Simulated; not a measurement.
# Trial structures of Si2F3: starts and ends

Method: DFT PBE, scalar-relativistic, plane waves, PAW. Settings: cutoff 420 eV, Γ-centred meshes spaced at most about 0.3 Å⁻¹, and about 0.25 Å⁻¹ or finer for metals (2π included), Gaussian smearing. Collinear spin in cells that started with moments and kept them past the coarse steps, no spin elsewhere.

Each guess was relaxed in cell and atoms at zero pressure, within the symmetry of its start. All energies are static (0 K, no zero-point motion). Coordination counts F atoms around Si (those within 1.25 times the shortest such distance or 1.15 times the sum of covalent radii, 1.27 where that leaves under three; a plus sign parts nearer from farther groups; the shortest distance is added where it exceeds 1.18 times the sum of covalent radii; a slash parts the counts of unlike sites).

```
guess    made from  start group  V start (Å³/atom)  end group  V end (Å³/atom)        coordination at the end  gap on mesh (eV)  largest moment (μB)  E over the lowest end (meV/atom)
    1  random cell       P6/mmm               15.2     P6/mmm             18.9                Si 6 from 2.5 Å                 0                    -                               974
    2  Ni3Se2 type          R32               11.2          ?                ?                              ?                 ?                    ?                                 ?
    3   Tb2O3 type        P-3m1               11.2      P-3m1             16.0              Si 3+3 from 2.2 Å                 0                    -                               282
    4  In2Se3 type         C2/m               13.0       C2/m             13.3                         Si 2+2                 0                    -                                 8
    5   Tl2F3 type        Pm-3m               13.1      Pm-3m             15.3  Si 6 from 2.1 Å/12 from 3.0 Å                 0                  0.6                               398
    6  random cell       P6/mmm                9.3     P6/mmm             12.3                           Si 2                 0                    -                                 0
```

Guess 2 as it starts:

```cif
data_structure
_symmetry_space_group_name_H-M 'P 1'
_symmetry_Int_Tables_number 1
_cell_length_a 3.8246
_cell_length_b 3.8246
_cell_length_c 3.8246
_cell_angle_alpha 90.702
_cell_angle_beta 90.702
_cell_angle_gamma 90.702
_cell_volume 55.93
loop_
_atom_site_label
_atom_site_type_symbol
_atom_site_fract_x
_atom_site_fract_y
_atom_site_fract_z
_atom_site_occupancy
Si1 Si 0.25788 0.25788 0.25788 1
Si2 Si 0.74212 0.74212 0.74212 1
F1 F 0.24677 0.75323 0.00000 1
F2 F 0.00000 0.24677 0.75323 1
F3 F 0.75323 0.00000 0.24677 1
```

Q: Predict the end of this guess and its energy over the lowest end.

A: It ends in space group R32 (No. 155), with a = 7.817 Å, c = 6.085 Å, 21.5 Å³/atom and no gap, without spin. It lies 7 meV/atom over the lowest end, within the noise of guess 6 and within the noise of guess 4. Counting F atoms around Si, this end has Si 3 and the lowest (guess 6) has Si 2.

```cif
data_structure
_symmetry_space_group_name_H-M 'R32:H'
_symmetry_Int_Tables_number 155
_cell_length_a 7.8175
_cell_length_b 7.8175
_cell_length_c 6.0849
_cell_angle_alpha 90.000
_cell_angle_beta 90.000
_cell_angle_gamma 120.000
_cell_volume 322.05
loop_
_atom_site_label
_atom_site_type_symbol
_atom_site_symmetry_multiplicity
_atom_site_Wyckoff_symbol
_atom_site_fract_x
_atom_site_fract_y
_atom_site_fract_z
_atom_site_occupancy
Si1 Si 6 c 0.00000 0.00000 0.22446 1
F1 F 9 d 0.83929 0.33333 0.33333 1
```

The zero of energy is the elements' standard structures at the same level (F₂ as a molecule); no fitted shifts are applied.

Q: Is the lowest end bound against the elements?

A: Yes: its formation energy is −1.28 eV/atom. Whether it is stable depends on the other phases of the system, which aren't compared here.

For metals, differences of a few meV/atom aren't resolved. No dispersion correction is applied, so the spacing and binding between layers, chains or molecules are poorly described (R32, C2/m, P-3m1, P6/mmm at 18.9 Å³/atom), and this can change margins and order among such cells. In P6/mmm at 12.3 Å³/atom, R32, C2/m, P-3m1, P6/mmm at 18.9 Å³/atom an odd number of electrons in the primitive cell allows no gap without spin; a larger cell or a magnetic state could open one. A magnetic state wasn't ruled out in cells without spin, among them P6/mmm at 18.9 Å³/atom. Another magnetic order may lie lower. Cells relaxed within their symmetry can be saddle points. A lower structure may well exist outside this small set. Some types were kept out of the candidates beforehand, so the set may lack a known form.

Run times: 6 of the runs behind this (PBE cell relaxation; inputs of 5 atoms) needed 85 s to 12 min of wall time each (median 3.3 min), on one thread of Intel Xeon at 2.5 GHz (Skylake/Cascade Lake). Launch command: `dft run input.yaml --threads 1 --pin off --max-ram 2560MiB --backend cpu --events-out ev --progress --plain --runs-dir out`. The hosts were shared, and the program was a development build.
